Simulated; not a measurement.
Cl in β-Si3N4: two kinds of site compared

Calculated with an electronic-structure code (density functional theory, PAW, plane waves); no spin–orbit coupling unless a column names it. Supercells of about 42 atoms, the single k point (¼, ¼, ¼) without its symmetry partners; each charge state relaxed with PBEsol, HSE06 on those atoms; monopole and alignment terms included (assumed dielectric constant 8). The valence top and gap of the host come from its small cell on a dense mesh, with the band extrema sought between the mesh points, lined up by the mean potential; the HSE06 gap is 5.76 eV. E₀ is the formation energy against the elements with the Fermi level at the valence top. One formula unit forms from the elements with ΔH = -8.33 eV.

| site | change in Si atoms | change in N atoms | charge q | E₀ (eV) | moment (μB) | nearest atoms at the end (Å) |
| --- | --- | --- | --- | --- | --- | --- |
| Cl started in the widest void at (0.068, 0.075, 0.448) | 0 | 0 | −1 | 4.91 | 0 (no spin) | N 2.62, N 2.63, N 2.65, Si 2.65 |
| Cl started on a N site at (0.700, 0.670, 0.417) | 0 | -1 | +2 | 0.84 | 0 (no spin) | Si 2.11, Si 2.11, Si 2.49, N 2.71 |
| Cl started on a N site at (0.700, 0.670, 0.417) | 0 | -1 | +1 | 4.74 | 1.0 | Si 2.11, Si 2.11, Si 2.55, N 2.63 |
| Cl started on a N site at (0.700, 0.670, 0.417) | 0 | -1 | −1 | 13.24 | 1.0 | Si 2.20, Si 2.22, Si 2.31, Si 2.48 |

With 3Δμ(Si) + 4Δμ(N) = ΔH, both Δμ ≤ 0, a state costs E = E₀ − ΣΔn·Δμ + q·E_F. The potential of Cl shifts all rows alike, so it doesn't bear on the site.

**Question.** At the Si-rich limit (Δμ(Si) = 0.00, Δμ(N) = -2.08 eV) with the Fermi level at mid-gap (2.88 eV), which site wins among these states?

**Answer.** Cl started in the widest void at (0.068, 0.075, 0.448), q = −1: 2.03 eV; Cl started on a N site at (0.700, 0.670, 0.417), q = +2: 4.52 eV. The first lies 2.49 eV below the second.

**Question.** At the N-rich limit (Δμ(Si) = -2.78, Δμ(N) = 0.00 eV) with the Fermi level at 0.15 of the gap (0.86 eV), which site wins among these states?

**Answer.** Cl started on a N site at (0.700, 0.670, 0.417), q = +2: 2.56 eV; Cl started in the widest void at (0.068, 0.075, 0.448), q = −1: 4.05 eV. The first lies 1.49 eV below the second.

States whose charge sits in a host band, or whose spin is in doubt, are left out. One k point without its symmetry partners, a small cell and PBEsol atoms leave errors of several tenths of an eV. Sites or charges missing from the table could lie lower, so a margin could be narrower or wider.

The site preference reverses because the two configurations carry opposite charge, so raising the Fermi level favours Cl⁻ in the void and penalises Cl on the N site. The chemical potentials pull the other way: Si-rich conditions make a nitrogen site cheaper to vacate, yet the void wins there at mid-gap. The Fermi level, not the nitrogen supply, therefore drives the reversal.

Electron counting explains the charges. Cl in the void completes its valence shell by taking one electron, whereas chloride in place of formally trivalent nitride leaves two electrons to give away, hence the +2 state. In that state Cl has two Si neighbours at 2.11 Å, close to a normal Si–Cl bond, and a much weaker contact at 2.49 Å. In the void, the nearest Si at 2.65 Å suggests a confined chloride ion rather than a covalently bound atom.

Among these states, Cl would thus tend to counteract both strong p-type and strong n-type doping. Whether Cl can move between the two sites depends on migration barriers, which these energies don't give.

Time and hardware: 8 of the runs behind this (HSE06 single point; inputs of 2 to 43 atoms) needed 2.8 to 48 s of wall time each (median 12 s), on 2 to 8 threads of AMD EPYC 7R13 or Arm Neoverse V2 (where recorded), plus one NVIDIA GB300 or H100 GPU for 5 of the runs. Some machines were shared, and the program was a development build.
